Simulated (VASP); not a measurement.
# Y (Pm-3m) in VASP: notebook

Runs on Y. Level: PBE. Tasks: electric field gradients.

Everything below comes from runs of VASP 6.6.1. Logs are shortened: lines on timing, memory, paths and dates and some standing lists are left out, and cuts for length are marked.

## 1. The undisturbed crystal

Symmetry: Pm-3m, No. 221, cubic system. The conventional cell has a = 3.266 Å, b = 3.266 Å, c = 3.266 Å, α = 90.00°, β = 90.00°, γ = 90.00°. Around Y (site symmetry m-3m) lie 6 Y at 3.27 Å.

This isn't the form of Y at room conditions, which is hcp.

## 2. Electric field gradients, PBE (volume scaled by 1.025, PAW files)

The input, INCAR:

```
PREC     = Accurate       # precision mode
ENCUT    = 520            # plane-wave cutoff, eV
EDIFF    = 1E-8           # SCF threshold, eV
ISMEAR   = -1             # smearing method
SIGMA    = 0.08           # smearing width, eV
LREAL    = False          # projectors in reciprocal space
LASPH    = True           # aspherical terms in the spheres
NELM     = 100            # most SCF steps
ALGO     = Normal         # electronic algorithm
ISIF     = 2              # what is computed and relaxed
LWAVE    = False          # write WAVECAR
LCHARG   = False          # write CHGCAR
GGA      = PE             # functional
LEFG     = True         
NBANDS   = 12             # bands
```

The input, KPOINTS:

```
Automatic mesh
0
Gamma
  11 11 11
```

The input, POSCAR:

```
Y
1.0
    3.2927881171      0.0000000000      0.0000000000
    0.0000000000      3.2927881171      0.0000000000
    0.0000000000      0.0000000000      3.2927881171
Y
1
Direct
    0.0000000000      0.0000000000      0.0000000000
```

Potentials or basis: VASP PAW PBE potentials, release 64 (Y_sv).

Launch:

```bash
$ cat potpaw_PBE.64/Y_sv/POTCAR > POTCAR
$ mpirun -np 1 vasp_std > vasp.out
```

OUTCAR:

```text
PREC = Accurate
   ENCUT = 520
   EDIFF = 1E-8
   ISMEAR = -1
   LREAL = False
   LASPH = True
   NELM = 100
   ISIF = 2
   GGA = PE

 ion  position               nearest neighbor table
   1  0.000  0.000  0.000-

  LATTYP: Found a simple cubic cell.
 ALAT       =     3.2927881171

  Lattice vectors:

 A1 = (   3.2927881171,   0.0000000000,   0.0000000000)
 A2 = (   0.0000000000,   3.2927881171,   0.0000000000)
 A3 = (   0.0000000000,   0.0000000000,   3.2927881171)

Analysis of symmetry for initial positions (statically):
=====================================================================
 Subroutine PRICEL returns:
 Original cell was already a primitive cell.

 Routine SETGRP: Setting up the symmetry group for a
 simple cubic supercell.

 Subroutine GETGRP returns: Found 48 space group operations
 (whereof 48 operations were pure point group operations)
 out of a pool of 48 trial point group operations.

The static configuration has the point symmetry O_h .

Analysis of symmetry for dynamics (positions and initial velocities):
=====================================================================
 Subroutine PRICEL returns:
 Original cell was already a primitive cell.

 Routine SETGRP: Setting up the symmetry group for a
 simple cubic supercell.

 Subroutine GETGRP returns: Found 48 space group operations
 (whereof 48 operations were pure point group operations)
 out of a pool of 48 trial point group operations.

The dynamic configuration has the point symmetry O_h .

 Subroutine INISYM returns: Found 48 space group operations
 (whereof 48 operations are pure point group operations),
 and found     1 'primitive' translations

----------------------------------------------------------------------------------------

                                     Primitive cell

  volume of cell :      35.7019

  direct lattice vectors                    reciprocal lattice vectors
     3.292788117  0.000000000  0.000000000     0.303694002  0.000000000  0.000000000
     0.000000000  3.292788117  0.000000000     0.000000000  0.303694002  0.000000000
     0.000000000  0.000000000  3.292788117     0.000000000  0.000000000  0.303694002

  length of vectors
     3.292788117  3.292788117  3.292788117     0.303694002  0.303694002  0.303694002

  position of ions in fractional coordinates (direct lattice)
     0.000000000  0.000000000  0.000000000

  ion indices of the primitive-cell ions
   primitive index   ion index
                 1           1

----------------------------------------------------------------------------------------

 KPOINTS: Automatic mesh

Automatic generation of k-mesh.
 Grid dimensions read from file:
 generate k-points for:   11   11   11

 Generating k-lattice:

  Cartesian coordinates                     Fractional coordinates (reciprocal lattice)
     0.027608546  0.000000000  0.000000000     0.090909091  0.000000000  0.000000000
     0.000000000  0.027608546  0.000000000     0.000000000  0.090909091  0.000000000
     0.000000000  0.000000000  0.027608546     0.000000000  0.000000000  0.090909091

  Length of vectors
     0.027608546  0.027608546  0.027608546

  Shift w.r.t. Gamma in fractional coordinates (k-lattice)
     0.000000000  0.000000000  0.000000000

 Subroutine IBZKPT returns following result:
 ===========================================

 Found     56 irreducible k-points:

 Following reciprocal coordinates:
            Coordinates               Weight
  0.000000  0.000000  0.000000      1.000000
  0.090909  0.000000  0.000000      6.000000
  0.181818  0.000000  0.000000      6.000000
  0.272727  0.000000  0.000000      6.000000
  0.363636  0.000000  0.000000      6.000000
  0.454545  0.000000  0.000000      6.000000
[... 16 lines left out ...]
  0.181818  0.090909  0.090909     24.000000
  0.272727  0.090909  0.090909     24.000000
 [... further k-points ...]
   k-points           NKPTS =     56   k-points in BZ     NKDIM =     56   number of bands    NBANDS=     12
   number of dos      NEDOS =    301   number of ions     NIONS =      1
   total plane-waves  NPLWV =  13824
   dimension x,y,z NGX =    24 NGY =   24 NGZ =   24
   dimension x,y,z NGXF=    48 NGYF=   48 NGZF=   48
   ions per type =               1
   NGX,Y,Z   is equivalent  to a cutoff of  12.12, 12.12, 12.12 a.u.
   NGXF,Y,Z  is equivalent  to a cutoff of  24.23, 24.23, 24.23 a.u.
 SYSTEM =  unknown system
   PREC   = accura    normal or accurate (medium, high low for compatibility)
   ISTART =      0    job   : 0-new  1-cont  2-samecut
   ICHARG =      2    charge: 1-file 2-atom 10-const
   ISPIN  =      1    spin polarized calculation?
   LNONCOLLINEAR =      F non collinear calculations
   LSORBIT =      F    spin-orbit coupling
   LASPH  =      T    aspherical Exc in radial PAW
   ENCUT  =  520.0 eV  38.22 Ry    6.18 a.u.   6.12  6.12  6.12*2*pi/ulx,y,z
   NELM   =    100;   NELMIN=  2; NELMDL= -5     # of ELM steps
   EDIFF  = 0.1E-07   stopping-criterion for ELM
   LREAL  =      F    real-space projection
   EDIFFG = 0.1E-06   stopping-criterion for IOM
   NSW    =      0    number of steps for IOM
   IBRION =     -1    ionic relax: 0-MD 1-quasi-New 2-CG
   NFREE  =      0    steps in history (QN), initial steepest desc. (CG)
   ISIF   =      2    stress and relaxation
   ISYM   =      2    0-nonsym 1-usesym 2-fastsym
   POTIM  = 0.5000    time-step for ionic-motion
   TEBEG  =    0.0;   TEEND  =   0.0 temperature during run
   PSTRESS=    0.0 pullay stress
   NELECT =      11.0000    total number of electrons
   NUPDOWN=      -1.0000    fix difference up-down
   EMIN   =  10.00;   EMAX   =-10.00  energy-range for DOS
   EFERMI =   0.00;   METHOD = LEGACY
   ISMEAR =    -1;   SIGMA  =   0.08  broadening in eV -4-tet -1-fermi 0-gaus
   EFERMI_NEDOS =   21; number of points for ismear=-14 and -15
   IALGO  =     38    algorithm
   IMIX   =      4    mixing-type and parameters
     AMIX     =   0.40;   BMIX     =  1.00
     AMIX_MAG =   1.60;   BMIX_MAG =  1.00
  volume/ion in A,a.u.               =      35.70       240.93
  Fermi-wavevector in a.u.,A,eV,Ry     =   1.105712  2.089492 16.634463  1.222599
  Thomas-Fermi vector in A             =   2.242203
   LORBIT       =      0    0 simple, 1 ext, 2 COOP (PROOUT), +10 PAW based schemes
   GGA     = PE    functional components
   LHFCALC =     F    Hartree Fock is set to
   AEXX    =    0.0000 exact exchange contribution
   IVDW    =     0    specifies the selected vdW correction
   LEPSILON=     F    determine dielectric tensor
   LRPA    =     F    only Hartree local field effects (RPA)
 non-spin polarized calculation
  energy-cutoff  :      520.00
  volume of cell :       35.70
 maximum number of plane-waves:       977
   NGX = 13   NGY = 13   NGZ = 13

 number of electron      10.9999999 magnetization

 Free energy of the ion-electron system (eV)
  ---------------------------------------------------
  ext. energy  EPLUGINS =         0.00000000
  ---------------------------------------------------
  free energy    TOTEN  =        -5.66210813 eV

  energy without entropy =       -5.60836270  energy(sigma->0) =       -5.63523541

 E-fermi :   2.5933     XC(G=0):  -9.0581

 val. band max:        2.5845422273   @ k =   0.2727   0.2727   0.0000
 cond. band min:       2.6111313858   @ k =   0.2727   0.0909   0.0909
 fundamental gap:      0.0265891586
 Fermi energy:         2.5932860347

 k-point     1 :       0.0000    0.0000    0.0000
  band No.  band energies     occupation
      1     -40.4635      2.00000
      2     -20.1298      2.00000
      3     -20.1298      2.00000
      4     -20.1298      2.00000
      5      -1.8386      2.00000
      6       2.0194      1.99847
      7       2.0194      1.99847
      8       7.6423      0.00000
      9       7.6423      0.00000
     10       7.6423      0.00000
     11      12.5182      0.00000
     12      12.5182      0.00000

 k-point     2 :       0.0909    0.0000    0.0000
  band No.  band energies     occupation
      1     -40.4587      2.00000
      2     -20.1840      2.00000
      3     -20.1253      2.00000
      4     -20.1253      2.00000
      5      -1.6822      2.00000
      6       2.0667      1.99724
      7       2.1506      1.99213
      8       7.3522      0.00000
      9       7.3522      0.00000
     10       7.6609      0.00000
     11      11.7655      0.00000
     12      12.8943      0.00000

 k-point     3 :       0.1818    0.0000    0.0000
  band No.  band energies     occupation
      1     -40.4460      2.00000
      2     -20.3265      2.00000
      3     -20.1130      2.00000
      4     -20.1130      2.00000
      5      -1.2460      2.00000
      6       2.1983      1.98575
      7       2.4910      1.56423
      8       6.7197      0.00000
      9       6.7197      0.00000
     10       7.7115      0.00000
     11      10.5026      0.00000
     12      13.7681      0.00000
[... 286 lines left out ...]
 k-point    23 :       0.1818    0.0909    0.0909
  band No.  band energies     occupation
      1     -40.4366      2.00000
      2     -20.3162      2.00000
      3     -20.1642      2.00000
      4     -20.1588      2.00000
      5      -0.9427      2.00000
      6       2.4222      1.78923
      7       2.6408      0.71120
      8       6.3244      0.00000
      9       6.4629      0.00000
     10       7.1754      0.00000
     11      11.2021      0.00000
     12      13.0825      0.00000

 k-point    24 :       0.2727    0.0909    0.0909
  band No.  band energies     occupation
      1     -40.4199      2.00000
      2     -20.4958      2.00000
      3     -20.1474      2.00000
      4     -20.1422      2.00000
      5      -0.3208      2.00000
      6       2.6111      0.88893
      7       2.9620      0.01973
      8       5.7622      0.00000
      9       5.8228      0.00000
     10       7.2625      0.00000
     11      10.1920      0.00000
     12      13.8019      0.00000

 [... further k-points ...]
[... 5 lines left out ...]
  --------------------------------------------------------------------------------------
  -------------------------------------------------------------------------------------
  Total       -0.1473683     -0.1473683     -0.1473683     -0.0000000     -0.0000000      0.0000000
  in kB       -6.6133752     -6.6133752     -6.6133752     -0.0000000     -0.0000000      0.0000000
  external PRESSURE =      -6.6133752 kB  Pullay stress =       0.0000000 kB

 VOLUME and BASIS-vectors are now :
 -----------------------------------------------------------------------------
  energy-cutoff  :      520.00
  volume of cell :       35.70
      direct lattice vectors                 reciprocal lattice vectors
     3.292788117  0.000000000  0.000000000     0.303694002  0.000000000  0.000000000
     0.000000000  3.292788117  0.000000000     0.000000000  0.303694002  0.000000000
     0.000000000  0.000000000  3.292788117     0.000000000  0.000000000  0.303694002

 POSITION                                       TOTAL-FORCE (eV/Angst)
 -----------------------------------------------------------------------------------
      0.00000      0.00000      0.00000         0.000000      0.000000      0.000000
 -----------------------------------------------------------------------------------
    total drift:                                0.000000      0.000000      0.000000

  FREE ENERGIE OF THE ION-ELECTRON SYSTEM (eV)
  ---------------------------------------------------
  free  energy   TOTEN  =        -5.6621081306 eV

  energy  without entropy=       -5.6083626969  energy(sigma->0) =       -5.63523541

 Electric field gradients (V/A^2)
---------------------------------------------------------------------
 ion       V_xx      V_yy      V_zz      V_xy      V_xz      V_yz
---------------------------------------------------------------------
   1       0.000    -0.000    -0.000    -0.000    -0.000     0.000
---------------------------------------------------------------------

 Electric field gradients after diagonalization (V/A^2)
 (convention: |V_zz| > |V_xx| > |V_yy|)
----------------------------------------------------------------------
 ion       V_xx      V_yy      V_zz     asymmetry (V_yy - V_xx)/ V_zz
----------------------------------------------------------------------
   1       0.000    -0.000    -0.000       0.412
----------------------------------------------------------------------

           NMR quadrupolar parameters

 Cq : quadrupolar parameter    Cq=e*Q*V_zz/h
 eta: asymmetry parameters     (V_yy - V_xx)/ V_zz
 Q  : nuclear electric quadrupole moment in mb (millibarn)
----------------------------------------------------------------------
 ion       Cq(MHz)       eta       Q (mb)
----------------------------------------------------------------------
   1      -0.000       0.412       1.000
----------------------------------------------------------------------
```

It took 10 s on 1 thread of Intel Xeon Platinum 8559C (Emerald Rapids), shared host; peak memory 0.16 GiB.

Results:

* Free energy: -5.6621 eV
* Pressure: -0.7 GPa
* Band gap on the k mesh: none (metal or under the smearing width)

Levels at points of the mesh, in eV from the Fermi level:
```tsv
k point	band 1	band 2	band 3	band 4	band 5	band 6	band 7	band 8	band 9	band 10
(0.00, 0.00, 0.00)	-43.06	-22.72	-22.72	-22.72	-4.43	-0.57	-0.57	5.05	5.05	5.05
```

Electric field gradients, principal values (V/Å²):
```
atom    Vxx    Vyy    Vzz
 1 Y  0.000  0.000  0.000
```

## 3. Electric field gradients, PBE (volume scaled by 0.95, PAW files)

The input, INCAR:

```
SYSTEM = Y
  PREC = Accurate
  ENCUT = 520
  EDIFF = 1E-8
  ISMEAR = -1
  SIGMA = 0.08
  LREAL = .False.
  LASPH = .True.
  NELM = 60
  ALGO = Normal
  ISIF = 2
  LWAVE = .False.
  LCHARG = .False.
  GGA = PE
  LEFG = .True.
  NBANDS = 12
```

The input, KPOINTS:

```
Automatic mesh
0
Gamma
  11 11 11
  0 0 0
```

The input, POSCAR:

```
Y
1.0
    3.2104336525      0.0000000000      0.0000000000
    0.0000000000      3.2104336525      0.0000000000
    0.0000000000      0.0000000000      3.2104336525
Y
1
Direct
    0.0000000000      0.0000000000      0.0000000000
```

Potentials or basis: VASP PAW PBE potentials, release 64 (Y_sv).

Launch:

```bash
$ cat potpaw_PBE.64/Y_sv/POTCAR > POTCAR
$ mpirun -np 1 vasp_std > vasp.out
```

OUTCAR:

```text
SYSTEM = Y
   PREC = Accurate
   ENCUT = 520
   EDIFF = 1E-8
   ISMEAR = -1
   LREAL = .False.
   LASPH = .True.
   NELM = 60
   ISIF = 2
   GGA = PE

 ion  position               nearest neighbor table
   1  0.000  0.000  0.000-

  LATTYP: Found a simple cubic cell.
 ALAT       =     3.2104336525

  Lattice vectors:

 A1 = (   3.2104336525,   0.0000000000,   0.0000000000)
[... 567 lines left out ...]
 -----------------------------------------------------------------------------------
    total drift:                               -0.000000      0.000000      0.000000

  FREE ENERGIE OF THE ION-ELECTRON SYSTEM (eV)
  ---------------------------------------------------
  free  energy   TOTEN  =        -5.6563122261 eV

  energy  without entropy=       -5.6056114250  energy(sigma->0) =       -5.63096183

 Electric field gradients (V/A^2)
---------------------------------------------------------------------
 ion       V_xx      V_yy      V_zz      V_xy      V_xz      V_yz
---------------------------------------------------------------------
   1       0.000     0.000    -0.000    -0.000     0.000    -0.000
---------------------------------------------------------------------

 Electric field gradients after diagonalization (V/A^2)
 (convention: |V_zz| > |V_xx| > |V_yy|)
----------------------------------------------------------------------
 ion       V_xx      V_yy      V_zz     asymmetry (V_yy - V_xx)/ V_zz
----------------------------------------------------------------------
   1       0.000     0.000    -0.000       0.387
----------------------------------------------------------------------

           NMR quadrupolar parameters

 Cq : quadrupolar parameter    Cq=e*Q*V_zz/h
 eta: asymmetry parameters     (V_yy - V_xx)/ V_zz
 Q  : nuclear electric quadrupole moment in mb (millibarn)
----------------------------------------------------------------------
 ion       Cq(MHz)       eta       Q (mb)
----------------------------------------------------------------------
   1      -0.000       0.387       1.000
----------------------------------------------------------------------
```

Run time: 9.4 s. Hardware: 1 thread of Intel Xeon Platinum 8559C (Emerald Rapids), shared host; peak memory 0.16 GiB.

Results:

```yaml
Free_energy: -5.6563 eV
Pressure: 1.5 GPa
Band_gap_on_the_k_mesh: none (metal or under the smearing width)
```

Electric field gradients, principal values (V/Å²):
```csv
atom,Vxx,Vyy,Vzz
1 Y,0.000,0.000,0.000
```
